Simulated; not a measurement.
Task: a ranking of structure types by relaxed energy of Li3Pb on several prototypes, with the program through its Python package. Give the script and its output. Level of theory (first run): PBEsol, PAW, cutoff 520 eV, 6×6×6 k-points, Fermi-Dirac smearing of 0.1 eV.

Script `li3pb_prototypes.py`:
```python
"""Structural preference of Li3Pb among simple prototypes."""

import csv
import warnings

import dft as az
import numpy as np
import spglib


def cu3au(A, B, a):
    return (
        az.Lattice.cubic(a)
        .space_group(221)
        .atom(A, [0, 0, 0])
        .atom(B, [0, 0.5, 0.5])
    )


def reo3(first, second, a):
    return (
        az.Lattice.cubic(a)
        .space_group(221)
        .atom(first, [0, 0, 0])
        .atom(second, [0.5, 0, 0])
    )


def fe3al(a_site, b_site, a):
    return (
        az.Lattice.fcc(a)
        .space_group(225)
        .atom(a_site, [0, 0, 0])
        .atom(b_site, [0.5, 0.5, 0.5])
        .atom(b_site, [0.25, 0.25, 0.25])
        .primitive()
    )


def compute(name, crystal):
    calc = (
        crystal.calculation()
        .functional("pbesol")
        .basis(520)
        .kpoints(spacing=0.27)
        .occupations("fermi_dirac", width=0.1)
        .stress()
        .band_table()
    )
    calc = calc.relax(force_tolerance=0.01, cell=True)
    return calc.run()


def space_group(outcome):
    sites = outcome.report["lattice"]["sites"]
    kinds = sorted({site["symbol"] for site in sites})
    cell = (outcome.lattice.cell_ang, [site["position_frac"] for site in sites], [kinds.index(site["symbol"]) for site in sites])
    return spglib.get_spacegroup(cell, symprec=0.01)


def volume_per_atom(outcome):
    return abs(np.linalg.det(outcome.lattice.cell_ang)) / len(outcome.lattice.sites)

# a is a first guess in angstrom
warnings.simplefilter("ignore", az.DeckWarning)

phases = {}
phases["Cu3Au"] = cu3au("Pb", "Li", 4.21)
phases["ReO3"] = reo3("Pb", "Li", 4.6)
phases["Fe3Al"] = fe3al("Pb", "Li", 6.69)

done = {}
for name, crystal in phases.items():
    try:
        done[name] = compute(name, crystal)
    except az.NonConvergedError as error:
        print(name, "did not converge:", str(error)[:120])

energy = {name: o.report["energy_sigma0_ev"] / len(o.lattice.sites) for name, o in done.items()}
lowest = min(energy.values())
rows = [(name, len(o.lattice.sites), 1000 * (energy[name] - lowest), space_group(o), volume_per_atom(o)) for name, o in done.items()]
rows.sort(key=lambda row: row[2])
with open("prototypes.csv", "w", newline="") as handle:
    writer = csv.writer(handle)
    writer.writerow(["phase", "atoms", "dE (meV/atom)", "space group", "V (A^3/atom)"])
    writer.writerows([round(v, 4) if isinstance(v, float) else v for v in row] for row in rows)
print(open("prototypes.csv").read())
print("order:", " < ".join(row[0] for row in rows))
```

```console
$ python li3pb_prototypes.py
phase,atoms,dE (meV/atom),space group,V (A^3/atom)
Fe3Al,4,0.0,Fm-3m (225),18.1296
Cu3Au,4,96.0264,Pm-3m (221),19.1091
ReO3,4,548.7464,Pm-3m (221),40.0974

order: Fe3Al < Cu3Au < ReO3
```

Caveats:
- For the metals among these phases the mesh is modest: differences between phases can be off by up to 40 meV an atom.
- Spin-orbit coupling, which matters for elements this heavy, is left out.
- The cells are built on prototypes, so most aren't the phase found in nature. Rows bear the name of their start, and a relaxation keeps or raises the symmetry. Differences under about 40 meV an atom lie within the error of mesh and functional.
- It ran for 36 s on 1 thread of Arm Neoverse V1, with other jobs on the host, peak memory 0.55 GiB.

(Lines on the test bed's own set-up are left out of the output.)
